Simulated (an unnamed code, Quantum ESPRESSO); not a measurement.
# graphene, 1 layer in a field-effect set-up, part 2 of 7

How rigid are the bands of graphene, 1 layer under field-effect doping?

Quantum ESPRESSO 7.5; plane-wave DFT, PBE, PseudoDojo norm-conserving pseudopotentials; geometry by the unnamed code with PAW datasets.

So far. Step 2 (Geometry from the unnamed code): Little changed from the start: no atom moved by 0.005 Å and no cell edge by 0.1 %.

### Step 3. Self-consistent run: neutral sheet, no gate

The neutral sheet is the reference for densities and bands.

Level of this step: plane-wave DFT, PBE, PseudoDojo norm-conserving pseudopotentials (Quantum ESPRESSO 7.5).

g0.in

```
&control
  prefix = 'g0'
  outdir = './out'
  pseudo_dir = './pseudo'
  calculation = 'scf'
  tprnfor = .true.
  tefield = .true.
  dipfield = .true.
/
&system
  ibrav = 0
  nat = 2
  ntyp = 1
  ecutwfc = 74
  ecutrho = 296
  occupations = 'smearing'
  smearing = 'fd'
  degauss = 0.004
  edir = 3
  emaxpos = 0.251636
  eopreg = 0.01
  eamp = 0.0
  nbnd = 10
/
&electrons
  conv_thr = 1e-07
  mixing_beta = 0.4
  electron_maxstep = 120
  mixing_mode = 'local-TF'
/
ATOMIC_SPECIES
  C   12.0110  C.dojo-sr-pbe-0.4.1-standard.upf
CELL_PARAMETERS angstrom
  2.46699999997909 0.00000000000000 0.00000000000000
  -1.23349999998955 2.13648467111810 0.00000000000000
  0.00000000000000 0.00000000000000 22.00000000000000
ATOMIC_POSITIONS crystal
  C   0.666666666667 0.333333333333 0.500000000000
  C   0.333333333333 0.666666666667 0.500000000000
K_POINTS automatic
  18 18 1 0 0 0
```

Launch:

```bash
$ OMP_NUM_THREADS=1 mpirun -n 4 pw.x -nk 4 -in g0.in > g0.out
```

The program printed:

```text
Program PWSCF v.7.5 starts
[citation notice left out]

     Parallel version (MPI & OpenMP), running on       4 processor cores
     Number of MPI processes:                 4
     Threads/MPI process:                     1

     MPI processes distributed on     1 nodes
[...]
Current dimensions of program PWSCF are:
     Max number of different atomic species (ntypx) = 10
     Max number of k-points (npk) =  40000
     Max angular momentum in pseudopotentials (lmaxx) =  4
     Presently no symmetry can be used with electric field

     K-points division:     npool     =       4
     Subspace diagonalization in iterative solution of the eigenvalue problem:
     a serial algorithm will be used

     G-vector sticks info
     --------------------
     sticks:   dense  smooth     PW     G-vecs:    dense   smooth      PW
     Sum         439     439    151                67289    67289   13133

     Using Slab Decomposition

     bravais-lattice index     =            0
     lattice parameter (alat)  =       4.6620  a.u.
     unit-cell volume          =     782.5070 (a.u.)^3
     number of atoms/cell      =            2
     number of atomic types    =            1
     number of electrons       =         8.00
     number of Kohn-Sham states=           10
     kinetic-energy cutoff     =      74.0000  Ry
     charge density cutoff     =     296.0000  Ry
     scf convergence threshold =      1.0E-07
     mixing beta               =       0.4000
     number of iterations used =            8  local-TF  mixing
     Exchange-correlation= PBE
                           (   1   4   3   4   0   0   0)

     celldm(1)=   4.661954  celldm(2)=   0.000000  celldm(3)=   0.000000
     celldm(4)=   0.000000  celldm(5)=   0.000000  celldm(6)=   0.000000

     crystal axes: (cart. coord. in units of alat)
               a(1) = (   1.000000   0.000000   0.000000 )
               a(2) = (  -0.500000   0.866025   0.000000 )
               a(3) = (   0.000000   0.000000   8.917714 )

     reciprocal axes: (cart. coord. in units 2 pi/alat)
               b(1) = (  1.000000  0.577350 -0.000000 )
               b(2) = (  0.000000  1.154701  0.000000 )
               b(3) = (  0.000000 -0.000000  0.112136 )

     PseudoPot. # 1 for C  read from file:
     ./pseudo/C.dojo-sr-pbe-0.4.1-standard.upf
     Pseudo is Norm-conserving + core correction, Zval =  4.0
     Generated using ONCVPSP code by D. R. Hamann
     Using radial grid of 1248 points,  4 beta functions with:
                l(1) =   0
                l(2) =   0
                l(3) =   1
                l(4) =   1

     atomic species   valence    mass     pseudopotential
     C                 4.00    12.01100     C ( 1.00)

     No symmetry found

   Cartesian axes

     site n.     atom                  positions (alat units)
         1        C      tau(   1) = (   0.5000000   0.2886751   4.4588569  )
         2        C      tau(   2) = (  -0.0000000   0.5773503   4.4588569  )

     number of k points=   164  Fermi-Dirac smearing, width (Ry)=  0.0040

     Number of k-points >= 100: set verbosity='high' to print them.

     Dense  grid:    67289 G-vectors     FFT dimensions: (  25,  25, 240)

     Initial potential from superposition of free atoms

     starting charge       7.9999, renormalised to       8.0000

     negative rho (up, down):  4.303E-05 0.000E+00

     Adding external electric field

     Computed dipole along edir(3) :
        Dipole               -0.0000 Ry au,         -0.0000 Debye
        Dipole field         -0.0000 Ry au,

        Potential amp.        0.0000 Ry
        Total length         41.1582 bohr

     Starting wfcs are    8 randomized atomic wfcs +    2 random wfcs

     Self-consistent Calculation

     iteration #  1     ecut=    74.00 Ry     beta= 0.40
     Davidson diagonalization with overlap
     ethr =  1.00E-02,  avg # of iterations = 10.8

     Adding external electric field

     Computed dipole along edir(3) :
        Dipole               -0.0276 Ry au,         -0.0702 Debye
        Dipole field         -0.0004 Ry au,

        Potential amp.        0.0365 Ry
        Total length         41.1582 bohr

     total energy              =     -24.14171580 Ry
     estimated scf accuracy    <       0.19755402 Ry

     iteration #  2     ecut=    74.00 Ry     beta= 0.40
[...]
Dipole               -0.1221 Ry au,         -0.3103 Debye
[...]
total energy              =     -24.08662965 Ry
     estimated scf accuracy    <       0.10736832 Ry

     iteration #  3     ecut=    74.00 Ry     beta= 0.40
[...]
Dipole               -0.1984 Ry au,         -0.5043 Debye
[...]
total energy              =     -24.09836536 Ry
     estimated scf accuracy    <       0.00943080 Ry

     iteration #  4     ecut=    74.00 Ry     beta= 0.40
[...]
Dipole               -0.2492 Ry au,         -0.6334 Debye
[...]
total energy              =     -24.09736928 Ry
     estimated scf accuracy    <       0.00608014 Ry

     iteration #  5     ecut=    74.00 Ry     beta= 0.40
[...]
Dipole               -0.2799 Ry au,         -0.7115 Debye
[...]
total energy              =     -24.09757534 Ry
     estimated scf accuracy    <       0.00423744 Ry

     iteration #  6     ecut=    74.00 Ry     beta= 0.40
[...]
negative rho (up, down):  2.643E-04 0.000E+00

[...]
Dipole               -0.2954 Ry au,         -0.7509 Debye
[...]
total energy              =     -24.09735337 Ry
     estimated scf accuracy    <       0.00359019 Ry

     iteration #  7     ecut=    74.00 Ry     beta= 0.40
[...]
negative rho (up, down):  1.121E-02 0.000E+00

[...]
Dipole               -0.1022 Ry au,         -0.2598 Debye
[...]
total energy              =     -24.09586350 Ry
     estimated scf accuracy    <       0.00304560 Ry

     iteration #  8     ecut=    74.00 Ry     beta= 0.40
[...]
c_bands:  1 eigenvalues not converged
[...]
negative rho (up, down):  4.145E-03 0.000E+00

[...]
Dipole               -0.0299 Ry au,         -0.0761 Debye
[...]
total energy              =     -24.09527132 Ry
     estimated scf accuracy    <       0.00177645 Ry

     iteration #  9     ecut=    74.00 Ry     beta= 0.40
[...]
negative rho (up, down):  2.334E-03 0.000E+00

[...]
Dipole               -0.0215 Ry au,         -0.0547 Debye
[...]
total energy              =     -24.09514461 Ry
     estimated scf accuracy    <       0.00045487 Ry

     iteration # 10     ecut=    74.00 Ry     beta= 0.40
[...]
negative rho (up, down):  2.936E-03 0.000E+00

[...]
Dipole               -0.0070 Ry au,         -0.0177 Debye
[...]
total energy              =     -24.09516364 Ry
     estimated scf accuracy    <       0.00023752 Ry

     iteration # 11     ecut=    74.00 Ry     beta= 0.40
[...]
c_bands:  1 eigenvalues not converged
     c_bands:  1 eigenvalues not converged
[...]
negative rho (up, down):  1.339E-03 0.000E+00

[...]
Dipole               -0.0073 Ry au,         -0.0185 Debye
[...]
total energy              =     -24.09514422 Ry
     estimated scf accuracy    <       0.00003813 Ry

     iteration # 12     ecut=    74.00 Ry     beta= 0.40
[...]
c_bands:  1 eigenvalues not converged
[...]
negative rho (up, down):  1.085E-03 0.000E+00

[...]
Dipole               -0.0024 Ry au,         -0.0061 Debye
[...]
total energy              =     -24.09514389 Ry
     estimated scf accuracy    <       0.00001847 Ry

     iteration # 13     ecut=    74.00 Ry     beta= 0.40
[...]
c_bands:  1 eigenvalues not converged
[...]
negative rho (up, down):  3.853E-04 0.000E+00

[...]
Dipole               -0.0006 Ry au,         -0.0016 Debye
[...]
total energy              =     -24.09513996 Ry
     estimated scf accuracy    <       0.00000637 Ry

     iteration # 14     ecut=    74.00 Ry     beta= 0.40
[...]
negative rho (up, down):  2.862E-04 0.000E+00

[...]
Dipole               -0.0006 Ry au,         -0.0016 Debye
[...]
total energy              =     -24.09513804 Ry
     estimated scf accuracy    <       0.00000161 Ry

     iteration # 15     ecut=    74.00 Ry     beta= 0.40
[...]
negative rho (up, down):  4.893E-05 0.000E+00

[...]
Dipole               -0.0001 Ry au,         -0.0003 Debye
[...]
total energy              =     -24.09513889 Ry
     estimated scf accuracy    <       0.00000039 Ry

     iteration # 16     ecut=    74.00 Ry     beta= 0.40
[...]
Dipole               -0.0002 Ry au,         -0.0006 Debye
[...]
End of self-consistent calculation

     Number of k-points >= 100: set verbosity='high' to print the bands.

     the Fermi energy is    -2.5230 ev

!    total energy              =     -24.09513916 Ry
     estimated scf accuracy    <       0.00000005 Ry
     smearing contrib. (-TS)   =      -0.00006846 Ry
     internal energy E=F+TS    =     -24.09507070 Ry

     The total energy is F=E-TS. E is the sum of the following terms:
     one-electron contribution =    -250.60697382 Ry
     hartree contribution      =     126.56095258 Ry
     xc contribution           =      -8.57657595 Ry
     ewald contribution        =     108.52752648 Ry
     electric field correction =       0.00000000 Ry

     convergence has been achieved in  16 iterations

     Forces acting on atoms (cartesian axes, Ry/au):

     atom    1 type  1   force =    -0.00000013    0.00000046   -0.00000078
     atom    2 type  1   force =     0.00000013   -0.00000046    0.00000078

     Total force =     0.000001     Total SCF correction =     0.000545
     SCF correction compared to forces is large: reduce conv_thr to get better values

[...]
=------------------------------------------------------------------------------=
   JOB DONE.
=------------------------------------------------------------------------------=
```

Numbers from this step:

- free energy: -327.8311 eV
- energy at zero smearing: -327.8306 eV
- Fermi energy: -2.523 eV
- dipole along the normal: -1.25e-4 e·Å
- valence top, on the run's zero: -2.523 eV
- conduction bottom, on the run's zero: -2.523 eV
- gap by band count: 5.62e-4 eV

By band count these two levels touch or overlap: there is no gap, and they are no band edges.

The run needed 16 iterations to bring the estimated error under 1e-07 Ry.

### Step 4. Density by pp.x

plot_num = 0 writes the valence density.

g0.rho.in

```
&inputpp
  prefix = 'g0'
  outdir = './out'
  filplot = 'g0.rho.dat'
  plot_num = 0
/
```

Launch:

```bash
$ OMP_NUM_THREADS=1 mpirun -n 4 pp.x -in g0.rho.in > g0.rho.out
```

The program printed:

```text
[banner, memory and clock lines left out]
Program POST-PROC v.7.5 starts

          URL

     ./out/g0.save/

     IMPORTANT: XC functional enforced from input :
     Exchange-correlation= PBE
                           (   1   4   3   4   0   0   0)
     Any further DFT definition will be discarded
     Please, verify this is what you really want

     Adding external electric field

     Computed dipole along edir(3) :
        Dipole               -0.0002 Ry au,         -0.0006 Debye
        Dipole field         -0.0000 Ry au,

        Potential amp.        0.0003 Ry
        Total length         41.1582 bohr

     Calling punch_plot, plot_num =   0
     Writing data to file  g0.rho.dat
     Message from routine chdens:
     namelist plot not found or invalid, exiting
```

Read from the output:

- electrons by integration: 8.000 e

Mean over planes. Table of valence density, planar mean by z:

```csv
z (Å),"valence density, planar mean (e/Å³)"
7.5,2.5e-5
8.0,1.5e-4
8.5,8.7e-4
9.0,0.00494
9.5,0.0282
10.0,0.156
10.5,0.697
11.0,1.24
11.5,0.697
12.0,0.156
12.5,0.0282
13.0,0.00494
13.5,8.7e-4
14.0,1.5e-4
14.5,2.5e-5
```

Valence density in the ca plane at fractional y = 0.333, with atoms of C within 0.2 Å of it. It is the smooth field of the valence electrons, not physical close to the nuclei.

Ten steps, logarithmic in the rise over the least value, from '0' (0.0 e/Å³) to '9' (1.8 e/Å³), each cell a mean:
```
00000000000000000000000000246899853100000000
00000000000000000000000000246999863100000000
00000000000000000000000000247989863100000000
00000000000000000000000000246899853100000000
00000000000000000000000000136899753100000000
00000000000000000000000000135788743100000000
00000000000000000000000000135788642100000000
00000000000000000000000000135788753100000000
```
Columns run along c (16.0 Å, from fractional 0.00 to 0.73 of the cell), rows up along a (2.5 Å). Atoms in or near the plane, at fractional coordinates: C at (0.50, 0.67).

### Step 5. Electrostatic potential

The neutral sheet's potential is written as the reference.

g0.pot.in

```
&inputpp
  prefix = 'g0'
  outdir = './out'
  filplot = 'g0.pot.dat'
  plot_num = 11
/
```

Launch:

```bash
$ OMP_NUM_THREADS=1 mpirun -n 4 pp.x -in g0.pot.in > g0.pot.out
```

(Continued in part 3 of 7.)

[Logs are printed without paths, hosts, clocks, repeated set-up lines and the standing remarks that a program may print on its own settings, such as how far it seeks lower states.]

[Hosts, paths, dates, database ids (printed as entryN), source tags and the programs' standing remarks are cut or masked in the printed files.]

[Maps of the electrostatic potential energy from the unnamed code leave out the sawtooth potential of an applied field or a dipole correction, so their vacuum need not be flat; planar profiles and work functions include it.]
